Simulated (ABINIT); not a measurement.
Crystal: CrN.

```xyz
2
Lattice="2.6065 0.0000 0.0000 0.0000 2.6065 0.0000 0.0000 0.0000 2.6065" Properties=species:S:1:pos:R:3 pbc="T T T"
Cr    0.0000    0.0000    0.0000
N     1.3032    1.3032    1.3032
```

The cell comes from a database or a generator and needn't be the stable form of this composition.

Base run:

| Item | Value |
| --- | --- |
| Program | ABINIT 10.8.3 (patched build) |
| Functional | PBEsol |
| Potentials or basis | JTH PAW PBE v2.0 |
| Cutoff | 707 eV |
| k mesh | 10 × 10 × 10 |
| Occupations | fermi-dirac, width 0.05 eV |
| Spin | collinear spin, ferromagnetic start |
| Starting moments | [3.0, 0.0] μB |
| Hubbard terms | Cr d U = 0 eV |

Its results: band gap on the k mesh none (metal or under the smearing width); pressure -36.7 GPa; net moment 1.08 μB per cell; site moments Cr +1.19; N -0.13 μB.

**Question.** The run is repeated on the same cell with these changes: hubbard terms from Cr d U = 0 eV to Cr d U = 6 eV. What comes out?

**Answer.** Band gap on the k mesh none (metal or under the smearing width); pressure 14.6 GPa; net moment 3.01 μB per cell; site moments Cr +3.34; N -0.38 μB.

Caveats: the PAW data sets were made with another functional, which shifts forces and pressure a little; a cell with one magnetic atom can't hold antiferromagnetic order, which such compounds often take; the pressure on the cell as given is tens of GPa (some runs).

Time and hardware: of two timed runs behind this (PBEsol+U single point; inputs of 2 atoms), the shorter took 58 s of wall time and the longer 66 s, on one thread of Arm Neoverse V2. Launch command: `abinit run.abi > log 2>&1`. The hosts were shared, so the times are rough.
